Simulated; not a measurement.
ZnBr2 in the 3R-MoS2 structure, relaxed with r2SCAN+rVV10 in a PAW code. Space group R3m (No. 160), trigonal; conventional cell a = 3.628 Å, c = 19.642 Å, 24.88 Å³ an atom. Zn is surrounded by 6 Br at 2.66 Å; Br is surrounded by 3 Zn at 2.66 Å.

The axes x, y and z are those of this cell:
```
Zn Br
1.0
     1.81405    1.04734    6.54745
    -1.81405    1.04734    6.54745
     0.00000   -2.09468    6.54745
Zn Br
1 2
Direct
  0.00000 0.00000 0.00000
  0.41644 0.41644 0.41644
  0.25023 0.25023 0.25023
```

Unstrained: The PBE gap is indirect, 2.307 eV (T to Γ), below the direct gap of 2.404 eV at Γ. r2SCAN gives an indirect gap of 2.898 eV, from T to Γ; the least direct gap is 2.996 eV at Γ. With HSE06 the valence top lies at T and the conduction bottom at Γ, 3.470 eV higher; the smallest vertical gap, at Γ, is 3.574 eV. Meshes: PBE 8×8×8, r2SCAN 8×8×8, HSE06 6×6×6. Strains are changes of length per length. After each strain the atoms were relaxed again with r2SCAN+rVV10 within the symmetry that the strain leaves, so tilts or polar shifts that break it weren't tested; points keep the names that they have in the unstrained zone. Spin-unpolarised throughout. Whether this structure exists isn't addressed.

(1) Apply biaxial -5.96 % in x and y, z held. How far does the gap move, against the unstrained cell?

## Answers

(1) PBE: the gap goes from 2.307 to 2.145 eV (-0.162 eV); the edges move from T → Γ to T → L. r2SCAN: the gap goes from 2.898 to 2.606 eV (-0.292 eV); the edges move from T → Γ to T → L.

The runs are scalar-relativistic, without spin-orbit coupling.

Wall times with 3 atoms in the input: PBE single point (2 runs), 5.9 to 8.7 s each on 2 to 4 threads; r2SCAN single point (2 runs), 10 to 16 s each on 2 to 4 threads; HSE06 single point, 6.6 min on 2 threads. The processor wasn't recorded. Each time covers all that its run computed. The program was a development build.
